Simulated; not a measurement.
## Energy, volume and coordination in Ba2HgW2

Computed with DFT PBE, scalar-relativistic, plane waves, PAW. All cells share a 420 eV cutoff and Γ-centred k meshes spaced at most about 0.3 Å⁻¹ (about 0.25 or finer for metals, 2π included). No spin polarisation.

Temperature and zero-point effects are left out. Rows are sorted by volume; energies count from the lowest form computed. Coordination counts all near atoms (those within 1.25 times the shortest distance at each site; a plus sign parts nearer from farther groups; a slash parts the counts of unlike sites). The table shows 5 of 6 forms computed.

| row | form | source | atoms | coordination | V (Å³/atom) | gap on mesh (eV) | ΔE (meV/atom) |
| --- | --- | --- | --- | --- | --- | --- | --- |
| 1 | I4/mmm | invented | 5 | Ba 13, Hg 12, W 4 | 27.9 | 0 | 0 |
| 2 | P4/mmm | invented | 5 | Ba 1+8, Hg 12, W 4/4+2 | 29.9 | 0 | 199 |
| 3 | I4/mmm | invented | 5 | Ba 12, Hg 12, W 4 | 30.0 | 0 | ? |
| 4 | Cmmm | invented | 5 | Ba 15, Hg 2, W 2+1 | 30.1 | 0 | 203 |
| 5 | P-6m2 | invented | 5 | Ba 9+6, Hg 6+6, W 3 | 33.7 | 0 | 69 |

The cell of row 3:

```cif
data_structure
_symmetry_space_group_name_H-M 'I4/mmm'
_symmetry_Int_Tables_number 139
_cell_length_a 3.6935
_cell_length_b 3.6935
_cell_length_c 21.9965
_cell_angle_alpha 90.000
_cell_angle_beta 90.000
_cell_angle_gamma 90.000
_cell_volume 300.07
loop_
_atom_site_label
_atom_site_type_symbol
_atom_site_symmetry_multiplicity
_atom_site_Wyckoff_symbol
_atom_site_fract_x
_atom_site_fract_y
_atom_site_fract_z
_atom_site_occupancy
Ba1 Ba 4 e 0.00000 0.00000 0.38684 1
Hg1 Hg 2 a 0.00000 0.00000 0.00000 1
W1 W 4 d 0.50000 0.00000 0.25000 1
```

Q: Estimate the missing energy, and say where the row ranks.

A: 156 meV/atom, which puts it above row 5 and below row 2. Counting all near atoms, row 3 has Ba 12, Hg 12, W 4 and the lowest form (row 1) has Ba 13, Hg 12, W 4.

An observed structure of this formula, if there is one, may be missing.

These runs have no spin–orbit coupling, which can matter for Hg and W. Cells relaxed within their symmetry can be saddle points. Some types were kept out of the candidates beforehand, so the set may lack a known form.
